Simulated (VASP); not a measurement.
# A VASP 6.6.1 single-point calculation on GaAs

INCAR

```
NSW = 0
PREC = Accurate
IVDW = 20
ISMEAR = -1
LASPH = .TRUE.
LWAVE = .FALSE.
IBRION = -1
LREAL = .FALSE.
NELM = 54
GGA = PE
EDIFF = 1E-7
SIGMA = 0.02
LCHARG = .FALSE.
ENCUT = 520
NBANDS = 16
ISIF = 2
```

KPOINTS

```
KPOINTS created by Atomic Simulation Environment
0
Gamma
8 8 8
0 0 0
```

POSCAR

```
Ga As
 1.0000000000000000
    -0.0094436170000000    2.8236414786999999    2.8236414786999999
     2.8236414786999999   -0.0094436170000000    2.8236414786999999
     2.8236414786999999    2.8236414786999999   -0.0094436170000000
 Ga  As
   1   1
Cartesian
 -0.0010104280125176 -0.0010104280125176 -0.0010104280125176
  1.4104702631125179  1.4104702631125177  1.4104702631125181
```

The recommended PBE PAW datasets give the neutral cell 18 valence electrons.

Command

```
mpirun -np 1 vasp_std
```

OSZICAR

```
N       E                     dE             d eps       ncg     rms          rms(c)
DAV:   1     0.840305992403E+02    0.84031E+02   -0.89820E+03  2128   0.158E+03
DAV:   2    -0.179750274489E+01   -0.85828E+02   -0.81500E+02  2400   0.310E+02
DAV:   3    -0.830842362512E+01   -0.65109E+01   -0.64920E+01  2496   0.661E+01
DAV:   4    -0.840708062834E+01   -0.98657E-01   -0.98644E-01  2560   0.912E+00
DAV:   5    -0.840853648493E+01   -0.14559E-02   -0.14558E-02  2560   0.997E-01    0.290E+00
DAV:   6    -0.826679837799E+01    0.14174E+00   -0.21127E-01  3192   0.792E+00    0.175E+00
DAV:   7    -0.824702548974E+01    0.19773E-01   -0.63891E-02  2592   0.182E+00    0.561E-01
DAV:   8    -0.824785951375E+01   -0.83402E-03   -0.10302E-02  2480   0.114E+00    0.109E-01
DAV:   9    -0.824825775830E+01   -0.39824E-03   -0.93836E-04  2568   0.361E-01    0.504E-02
DAV:  10    -0.824832433384E+01   -0.66576E-04   -0.72367E-05  2728   0.883E-02    0.274E-02
DAV:  11    -0.824837490483E+01   -0.50571E-04   -0.70835E-05  2296   0.634E-02    0.308E-03
DAV:  12    -0.824837519278E+01   -0.28795E-06   -0.12085E-06  2696   0.153E-02    0.144E-03
DAV:  13    -0.824837550454E+01   -0.31175E-06   -0.53556E-07  2480   0.511E-03    0.676E-04
DAV:  14    -0.824837549334E+01    0.11202E-07   -0.90568E-09  2064   0.100E-03
   1 F= -.88958708E+01 E0= -.88958708E+01  d E =-.130680E-07
```

From OUTCAR

```
k-points           NKPTS =     65   k-points in BZ     NKDIM =     65   number of bands    NBANDS=     16

   NELECT =      18.0000    total number of electrons

   dimension x,y,z NGX =    30 NGY =   30 NGZ =   30
   dimension x,y,z NGXF=    60 NGYF=   60 NGZF=   60

  energy-cutoff  :      520.00
  volume of cell :       45.25
      direct lattice vectors                 reciprocal lattice vectors
    -0.009443617  2.823641479  2.823641479    -0.176190429  0.176781672  0.176781672
     2.823641479 -0.009443617  2.823641479     0.176781672 -0.176190429  0.176781672
     2.823641479  2.823641479 -0.009443617     0.176781672  0.176781672 -0.176190429

 k-points in reciprocal lattice and weights: KPOINTS created by Atomic Simulation Env
   0.00000000  0.00000000  0.00000000       0.002
   0.12500000  0.00000000 -0.00000000       0.012
   0.25000000  0.00000000 -0.00000000       0.012
   0.37500000  0.00000000 -0.00000000       0.012
   0.50000000  0.00000000 -0.00000000       0.006
   0.12500000  0.12500000 -0.00000000       0.012
   0.25000000  0.12500000 -0.00000000       0.023
   0.37500000  0.12500000 -0.00000000       0.023
   ...

 E-fermi :   4.1859

 k-point     1 :       0.0000    0.0000    0.0000
  band No.  band energies     occupation
      1     -10.8884      2.00000
      2     -10.8881      2.00000
      3     -10.8881      2.00000
      4     -10.8094      2.00000
      5     -10.8094      2.00000
      6      -8.7961      2.00000
      7       3.9070      2.00000
      8       3.9070      2.00000
      9       3.9397      1.99999
     10       4.4256      0.00001
     11       7.6268      0.00000
     12       7.6268      0.00000
     13       7.6848      0.00000
     14      11.5004      0.00000
     15      14.0361      0.00000
     16      14.0361      0.00000

 k-point     2 :       0.1250    0.0000   -0.0000
  band No.  band energies     occupation
      1     -10.9014      2.00000
      2     -10.8848      2.00000
      3     -10.8846      2.00000
      4     -10.8096      2.00000
      5     -10.8096      2.00000
      6      -8.6145      2.00000
      7       1.9465      2.00000
      8       3.6738      2.00000
      9       3.7006      2.00000
     10       5.5091      0.00000
     11       7.9736      0.00000
     12       8.0207      0.00000
     13       8.0992      0.00000
     14      12.4282      0.00000
     15      13.1757      0.00000
     16      13.2002      0.00000

 k-point     3 :       0.2500    0.0000   -0.0000
  band No.  band energies     occupation
      1     -10.9305      2.00000
      2     -10.8772      2.00000
      3     -10.8770      2.00000
      4     -10.8093      2.00000
      5     -10.8090      2.00000
      6      -8.1075      2.00000
      7      -0.2241      2.00000
      8       3.2369      2.00000
      9       3.2584      2.00000
     10       5.3750      0.00000
     11       8.4957      0.00000
     12       8.5330      0.00000
     13       9.8602      0.00000
     14      12.8801      0.00000
     15      12.9197      0.00000
     16      12.9765      0.00000

 ...

  Total       0.64810     0.64810     0.64810     0.06035     0.06035     0.06035
  in kB      22.94662    22.94662    22.94662     2.13681     2.13681     2.13681
  external pressure =       22.95 kB  Pullay stress =        0.00 kB

 POSITION                                       TOTAL-FORCE (eV/Angst)
 -----------------------------------------------------------------------------------
      5.63683      5.63683      5.63683        -0.007380     -0.007380     -0.007380
      1.41047      1.41047      1.41047         0.007380      0.007380      0.007380
 -----------------------------------------------------------------------------------
    total drift:                               -0.000041     -0.000041     -0.000041

  FREE ENERGIE OF THE ION-ELECTRON SYSTEM (eV)
  ---------------------------------------------------
  free  energy   TOTEN  =        -8.8958708475 eV

  energy  without entropy=       -8.8958708344  energy(sigma->0) =       -8.89587084
```

It converged. Results: gap between bands v and c on the k mesh 0.49 eV; least direct gap on the k mesh 0.49 eV; pressure 2.3 GPa. Band v is the last that the valence electrons fill when counted band by band, and c is the next.

On sound settings PBE gives a gap of 0.49 eV on its mesh and a pressure of 3.3 GPa for the intended cell.

The run took about 45 s on one core of a shared host (Intel Xeon Platinum 8488C) and held 0.2 GiB at most.
